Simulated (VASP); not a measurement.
# Al2Cu (I4_1/amd) in VASP: notebook, part 2 of 2

VASP 6.6.1. Earlier steps stand in the parts before.

**3. Single point, PBE**

This run uses another cell than the first one, of 16.00 Å³/atom, 0.998 times its volume.

The input, INCAR:

```
PREC = Accurate
ENCUT = 520
EDIFF = 1E-6
ISMEAR = 0
SIGMA = 0.1
LREAL = F
LASPH = T
NELM = 100
ALGO = Normal
ISIF = 2
LWAVE = F
LCHARG = T
GGA = PE
LELF = T
LVHAR = T
NBANDS = 26
```

The input, KPOINTS:

```
Automatic mesh
0
Gamma
  6 6 4
```

The input, POSCAR:

```
Al2Cu
1.0
    4.1003469698      0.0000000000      0.0000000000
   -2.0501734849      3.5510046402      0.0000000000
    0.0000000000      0.0000000000      6.5918990957
Al Cu
4 2
Direct
    0.3333333333      0.6666666667      0.4500000000
    0.6666666667      0.3333333333      0.9500000000
    0.3333333333      0.6666666667      0.0500000000
    0.6666666667      0.3333333333      0.5500000000
    0.0000000000      0.0000000000      0.2500000000
    0.0000000000      0.0000000000      0.7500000000
```

Potentials or basis: VASP PAW PBE potentials, release 64 (Al, Cu).

The run is started by

```
$ cat potpaw_PBE.64/Al/POTCAR potpaw_PBE.64/Cu/POTCAR > POTCAR
$ mpirun -np 1 vasp_std > vasp.out
```

Run time: 44 s. Hardware: 1 thread of Intel Xeon 6975P-C (Granite Rapids), shared host; peak memory 0.21 GiB.

The run converged. Its results:

| Quantity | Value |
| --- | --- |
| Free energy | -20.4958 eV |
| Pressure | 5.6 GPa |
| Largest force | 0.382 eV/Å |
| Band gap on the k mesh | none (metal or under the smearing width) |

Forces on the atoms (eV/Å):
```
Al   0.000  0.000 -0.382
Al   0.000  0.000 -0.382
Al   0.000  0.000  0.382
Al   0.000  0.000  0.382
Cu   0.000  0.000  0.000
Cu   0.000  0.000  0.000
```

Stress tensor (GPa, compression positive):
```
7.75 0.00 0.00
0.00 7.75 0.00
0.00 0.00 1.23
```

Levels at points of the mesh, in eV from the Fermi level:
```tsv
k point	band 13	band 14	band 15	band 16	band 17	band 18	band 19	band 20	band 21	band 22
(0.00, 0.00, 0.00)	-2.42	0.84	0.84	1.13	1.13	1.66	1.66	2.30	2.35	2.72
(0.50, 0.00, 0.00)	-2.91	-2.85	-2.23	-1.82	-1.77	0.36	1.03	2.09	2.13	2.86
(0.00, 0.00, 0.50)	-1.78	-1.78	1.13	1.13	1.13	1.13	2.32	2.32	2.32	2.32
(0.50, 0.00, 0.50)	-2.90	-2.90	-1.04	-1.04	0.10	0.10	0.47	0.47	1.70	1.70
```

**4. Single point, PBE**

This run uses another cell than the first one, of 14.80 Å³/atom, 0.923 times its volume.

The input, INCAR:

```
SYSTEM = Al2Cu
ALGO     = Fast           ! electronic algorithm
EDIFF    = 1E-6           ! SCF threshold, eV
ENCUT    = 520            ! plane-wave cutoff, eV
GGA      = PE             ! functional
ISIF     = 2              ! what is computed and relaxed
ISMEAR   = 0              ! smearing method
LASPH    = .True.         ! aspherical terms in the spheres
LCHARG   = .False.        ! write CHGCAR
LREAL    = .False.        ! projectors in reciprocal space
LWAVE    = .False.        ! write WAVECAR
NBANDS   = 26             ! bands
NELM     = 100            ! most SCF steps
PREC     = Accurate       ! precision mode
SIGMA    = 0.1            ! smearing width, eV
```

The input, KPOINTS:

```
k-points
0
Gamma
  12 12 6
  0 0 0
```

The input, POSCAR:

```
Al2Cu
1.0
    2.8872951652      0.0000000000      0.0000000000
   -1.4436475826      2.5004709613      0.0000000000
    0.0000000000      0.0000000000     12.3026920026
Al Cu
4 2
Direct
    0.3333333333      0.6666666667      0.4084806835
    0.6666666667      0.3333333333      0.9084806835
    0.3333333333      0.6666666667      0.0915193165
    0.6666666667      0.3333333333      0.5915193165
    0.0000000000      0.0000000000      0.2500000000
    0.0000000000      0.0000000000      0.7500000000
```

The run is started by

```
$ cat potpaw_PBE.64/Al/POTCAR potpaw_PBE.64/Cu/POTCAR > POTCAR
$ mpirun -np 1 vasp_std > vasp.out
```

Wall time 2.5 min (1 thread of Intel Xeon 6975P-C (Granite Rapids), shared host); peak memory 0.32 GiB.

Results (log left out):

```yaml
Free_energy: -23.0153 eV
Pressure: -0.3 GPa
Largest_force: 0.020 eV/Å
Band_gap_on_the_k_mesh: none (metal or under the smearing width)
```

Forces in eV/Å, atoms in the order of the input:
```
Al   0.000  0.000  0.020
Al   0.000  0.000  0.020
Al   0.000  0.000 -0.020
Al   0.000  0.000 -0.020
Cu   0.000  0.000  0.000
Cu   0.000  0.000  0.000
```

Stress tensor (GPa, compression positive):
```
-0.35  0.00  0.00
 0.00 -0.35  0.00
 0.00  0.00 -0.15
```

Levels at points of the mesh, in eV from the Fermi level:
```
           k point  band 15  band 16  band 17  band 18  band 19  band 20
(0.00, 0.00, 0.00)    -3.24    -2.66    -0.25     4.19     5.90    10.81
(0.50, 0.00, 0.00)    -2.57    -1.76    -1.41    -0.91     0.61     0.73
(0.00, 0.00, 0.50)    -3.24    -3.24     1.69     1.69     8.73     8.73
(0.50, 0.00, 0.50)    -2.01    -2.01    -1.43    -1.43     1.61     1.61
```

**5. Relaxation of cell and atoms, PBE**

This run uses another cell than the first one, of 17.62 Å³/atom, 1.099 times its volume.

The input, INCAR:

```
SYSTEM = Al2Cu
  ALGO = Fast
  EDIFF = 1E-6
  EDIFFG = -0.01
  ENCUT = 600
  GGA = PE
  IBRION = 2
  ISIF = 3
  ISMEAR = 0
  LASPH = .TRUE.
  LCHARG = .FALSE.
  LREAL = .FALSE.
  LWAVE = .FALSE.
  NELM = 100
  NSW = 100
  PREC = Accurate
  SIGMA = 0.1
```

The input, KPOINTS:

```
k-points
0
G
  12 12 6
  0 0 0
```

The input, POSCAR:

```
Al2Cu
1.0
    3.9620785032      0.0000000000      0.0000000000
   -1.9810392516      3.4312606355      0.0000000000
    0.0000000000      0.0000000000      7.7786333655
Al Cu
4 2
Direct
    0.3333333333      0.6666666667      0.4172199812
    0.6666666667      0.3333333333      0.9172199812
    0.3333333333      0.6666666667      0.0827800188
    0.6666666667      0.3333333333      0.5827800188
    0.0000000000      0.0000000000      0.2500000000
    0.0000000000      0.0000000000      0.7500000000
```

The run is started by

```
$ cat potpaw_PBE.64/Al/POTCAR potpaw_PBE.64/Cu/POTCAR > POTCAR
$ mpirun -np 1 vasp_std > vasp.out
```

Wall time 66 min (1 thread of Intel Xeon 6975P-C (Granite Rapids), shared host); peak memory 0.42 GiB.

It converged, with:

| Item | Value |
| --- | --- |
| Free energy | -22.9537 eV |
| Relaxed volume | 14.77 Å³/atom |
| Relaxed cell | a = 2.898 Å, b = 2.898 Å, c = 12.189 Å, α = 90.00°, β = 90.00°, γ = 120.00° |
| Space group after relaxing (to 0.05 Å) | P6_3/mmc (No. 194) |
| Energy gained by relaxing | 360.8 meV/atom |
| Ionic steps | 53 |
| Pressure after relaxing | 0.0 GPa |
| Largest force after relaxing | 0.008 eV/Å |
| Band gap on the k mesh | none (metal or under the smearing width) |

Forces on the atoms (eV/Å):
```
Al   0.000  0.000  0.008
Al   0.000  0.000  0.008
Al   0.000  0.000 -0.008
Al   0.000  0.000 -0.008
Cu   0.000  0.000  0.000
Cu   0.000  0.000  0.000
```

Step by step:
```
step  energy change (eV)  largest force (eV/Å)  pressure (GPa)  volume (Å³)
   1              0.0000                0.1329            0.15       105.75
   3             -0.0045                0.0047           -0.01       106.25
   5             -0.0070                0.0120           -0.29       106.42
   7             -0.0101                0.0202           -0.24       106.68
   9             -0.0367                0.0826           -0.91       107.48
  11             -0.2849                0.9177           -1.24       106.95
  13             -0.1342                1.4049            0.29       106.46
  15              0.2043                2.4030            4.80       103.16
  17             -0.0966                1.5393            0.92       106.22
  19             -0.0981                1.5430            0.77       106.29
  21             -0.1012                1.5621            0.62       106.54
  23             -0.1092                1.5509            0.61       106.55
  25             -0.1442                1.5040            0.34       106.61
  27             -0.2740                1.3263           -0.52       106.85
  29             -0.6547                0.7283           -4.26       107.79
  31             -1.0068                0.1043           -7.20       106.87
  33              1.1613                1.7678            7.74        88.80
  35             -1.4844                1.2795           -0.26        93.56
  37             -1.8329                1.0894            5.21        83.58
  39             -2.0684                0.6183            0.33        87.93
  41             -2.1068                0.1249           -4.21        91.74
  43             -2.1556                0.1959           -0.78        88.97
  45             -2.1635                0.0335            0.43        88.09
  47             -2.1644                0.0351           -0.32        88.97
  49             -2.1648                0.0068           -0.02        88.60
  51             -2.1649                0.0108           -0.07        88.65
  53             -2.1650                0.0078            0.03        88.63
```

Final structure:
```
Al Cu
1.0
     2.89757    0.00000    0.00000
    -1.44878    2.50937    0.00000
     0.00000    0.00000   12.18918
Al Cu
4 2
Direct
  0.33333 0.66667 0.40842
  0.66667 0.33333 0.90842
  0.33333 0.66667 0.09158
  0.66667 0.33333 0.59158
  0.00000 0.00000 0.25000
  0.00000 0.00000 0.75000
```

Levels at points of the mesh, in eV from the Fermi level:
```csv
k point,band 14,band 15,band 16,band 17,band 18,band 19,band 20,band 21
"(0.00, 0.00, 0.00)",-3.26,-3.26,-2.53,-0.06,4.46,6.18,10.78,10.78
"(0.50, 0.00, 0.00)",-2.72,-2.57,-1.72,-1.42,-0.91,0.68,0.73,3.03
"(0.00, 0.00, 0.50)",-3.26,-3.26,-3.26,1.91,1.91,9.05,9.05,10.80
"(0.50, 0.00, 0.50)",-2.72,-2.01,-2.01,-1.43,-1.43,1.65,1.65,2.13
```

Caveat: the volume moved by over 15 % at a fixed basis, so the end points are rough.

**6. The runs side by side**

| task | cell | k mesh | cutoff (eV) | gap on the mesh (eV) | pressure (GPa) | largest force (eV/Å) |
| --- | --- | --- | --- | --- | --- | --- |
| single point | I4_1/amd, 16.03 Å³/atom | 6 × 6 × 6 | 520 | none | 28.2 | 1.27 |
| single point | P6_3/mmc, 16.0 Å³/atom | 6 × 6 × 4 | 520 | none | 5.6 | 0.38 |
| single point | P6_3/mmc, 14.8 Å³/atom | 12 × 12 × 6 | 520 | none | -0.3 | 0.02 |
| relaxation of cell and atoms | relaxed | 12 × 12 × 6 | 600 | none | 0.0 | 0.01 |

Alike in all rows: level PBE; potentials or basis VASP PAW PBE potentials, release 64 (Al, Cu); no spin polarisation; smearing gaussian 0.1 eV.

Every run on the cell as given and a fine mesh finds a metal.

Caveats: the pressure on the cell as given is tens of GPa (some runs); forces of over 1 eV/Å show positions far from the minimum, so gaps and moduli don't describe the material at rest (some runs); the volume moved by over 15 % at a fixed basis, so the end points are rough (some runs).

Total energies depend on the potentials used, so only differences within one code and one set of settings carry meaning.
